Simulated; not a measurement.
# Notes on ThAs

```
As Th
1.0
     0.00000    2.94537    2.94537
     2.94537    0.00000    2.94537
     2.94537    2.94537    0.00000
As Th
1 1
Cartesian
  2.9454 2.9454 2.9454
  0.0000 0.0000 0.0000
```

Level: r2SCAN, no spin polarisation; 500 eV; 10×10×10 Γ-centred mesh; fermi-dirac occupations (width 0.1484 eV); the program, fixed geometry.

- Formation energy: -1.56 eV an atom against the elements' usual phases (free molecules for gases, crystals otherwise, with no correction for O₂ or N₂), so it is bound against them; other compounds may still compete. Relaxing would lower it.
- Charges: Bader charges in e: Th +1.81, As -1.81. In the mean Th gives up most and As takes most.
- Stress: The pressure is 7.5 GPa (compression positive), so with the atoms held at these fractions the cell would first expand.
- Electronic structure: It is a metal, with about 1.2 states/eV a cell as the mean within 0.25 eV of the Fermi level, mostly Th d (53 %) and Th f (33 %).

Origin: a known structure type with other elements, at an estimated volume, so it need not be a known compound. Caveats: many states at the Fermi level without spin polarisation, so a magnetic state may lie lower.

The run behind this (2 atoms in its input) took 17 s of wall time on one thread (processor not recorded). The program was a development build.
